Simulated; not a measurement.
Level of theory: DFT PBE, scalar-relativistic, plane waves, PAW. All cells share a 420 eV cutoff and Γ-centred k meshes spaced at most about 0.3 Å⁻¹ (about 0.25 or finer for metals, 2π included). No spin polarisation.

The zero of energy is the elements' standard structures at the same level (O₂ as a molecule); no fitted shifts are applied.

Temperature and zero-point effects are left out. The comparison covers the computed candidates alone. Weakly bound directions are ill-defined at this level, which has no dispersion term.

A search for CdGa2O3 gave 4 distinct relaxed structures. Coordination counts O atoms around Cd and Ga (those within 1.25 times the shortest such distance or 1.15 times the sum of covalent radii; a plus sign parts nearer from farther groups; the shortest distance is added where it is long for a bond). Cells relaxed within their symmetry can be saddle points.

Q: What is the best candidate for CdGa2O3?

A: The one with space group P-4m2 (No. 115), reached from: Hf2CuSb3 type (P-4m2). It has a = 3.161 Å, c = 8.443 Å, 14.1 Å³/atom, no gap on the mesh. Around Cd lie 4 O at 2.24 Å; Ga is surrounded by 1 O at 2.06 Å and 4 O at 2.25 Å; O on a site of symmetry -4m2 is surrounded by 4 Cd at 2.24 Å; around O on a site of symmetry 2mm lie 1 Ga at 2.06 Å and 4 Ga at 2.25 Å. Its energy over the elements is −0.81 eV/atom. Whether it is stable depends on the other phases of the system, which aren't compared here. An observed structure of this formula, if there is one, may be missing.

```
CELL_PARAMETERS angstrom
3.16082 0.00000 0.00000
0.00000 3.16082 0.00000
0.00000 0.00000 8.44315
ATOMIC_POSITIONS crystal
Cd 0.00000 0.00000 0.00000
Ga 0.00000 0.50000 0.63519
Ga 0.50000 0.00000 0.36481
O 0.50000 0.50000 0.00000
O 0.00000 0.50000 0.39078
O 0.50000 0.00000 0.60922
```

Q: How much higher is the Cmmm structure with 14.3 Å³/atom and coordination Cd 2, Ga 4+2 (reached from: CeAl2Ag3 type (Cmmm))?

A: 0.42 eV/atom. It has no gap on its mesh.

Q: How much higher is the P4/mmm structure with 11.8 Å³/atom and coordination Cd 8 from 2.5 Å, Ga 8 from 2.5 Å (reached from: Al3Ni2Pt type (P4/mmm))?

A: 0.39 eV/atom. It has no gap on its mesh.
